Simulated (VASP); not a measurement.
Runs of VASP 6.6.1 on CuF2. The structure is trigonal, space group P-3m1 (No. 164). Conventional cell: a = 2.937 Å, b = 2.937 Å, c = 4.737 Å, α = 90.00°, β = 90.00°, γ = 120.00°. Cu (site symmetry -3m) is surrounded by 6 F at 2.07 Å. F (site symmetry 3m) is surrounded by 3 Cu at 2.07 Å. The cell comes from a database or a generator and needn't be the stable form of this composition.

| spin | U | fixed moment (μB) | gap on the mesh (eV) | pressure (GPa) | moment (μB) | largest force (eV/Å) |
| --- | --- | --- | --- | --- | --- | --- |
| collinear, random start | Cu d U = 4 eV | - | none | -6.2 | 1.00 | 1.39 |
| collinear, ferromagnetic start | Cu d U = 4 eV | - | none | -6.2 | 1.00 | 1.39 |
| collinear, random start | Cu d U = 5 eV | - | none | -6.7 | 1.00 | 1.43 |
| collinear, ferromagnetic start | Cu d U = 4 eV | 1 | - | -6.2 | 1.00 | 1.39 |
| collinear, zero start | Cu d U = 4 eV | - | none | -5.7 | (a) | 1.27 |
| off | Cu d U = 4 eV | - | none | -5.7 | - | 1.27 |
| collinear, zero start | Cu d U = 5 eV | - | none | -6.7 | 1.00 | 1.43 |
| off | Cu d U = 5 eV | - | none | -6.0 | - | 1.29 |
| collinear, ferromagnetic start | Cu d U = 5 eV | 4 | - | 32.2 | 4.00 | 2.70 |

Alike in all rows: task single point; level PBEsol+U; potentials or basis VASP PAW PBE potentials, release 64 (Cu, F); cell as given; k mesh 7 × 7 × 4; cutoff (eV) 520; smearing gaussian 0.05 eV.

Fill in the values left out.

(a) 0.00.

Caveats: the PAW data sets were made with another functional, which shifts forces and pressure a little; a cell with one magnetic atom can't hold antiferromagnetic order, which such compounds often take (some runs); the total moment is fixed, so each spin has its own Fermi level (some runs); an odd number of electrons without spin polarisation forces a metal (some runs); a magnetic or distorted state may lie lower (some runs); U without spin polarisation on a metal has little footing (some runs); the moment is held away from its start (some runs).

A gap of «none» marks a metal or a gap under the smearing width.

Timing: 9 timed runs behind this (PBEsol+U single point; inputs of 3 atoms) took 11 to 54 s of wall time each (median 26 s), on one MPI rank of AMD EPYC 9R45 (Zen 5). Launch command: `mpirun -np 1 vasp_std > vasp.out`. The hosts were shared, so the times are rough.
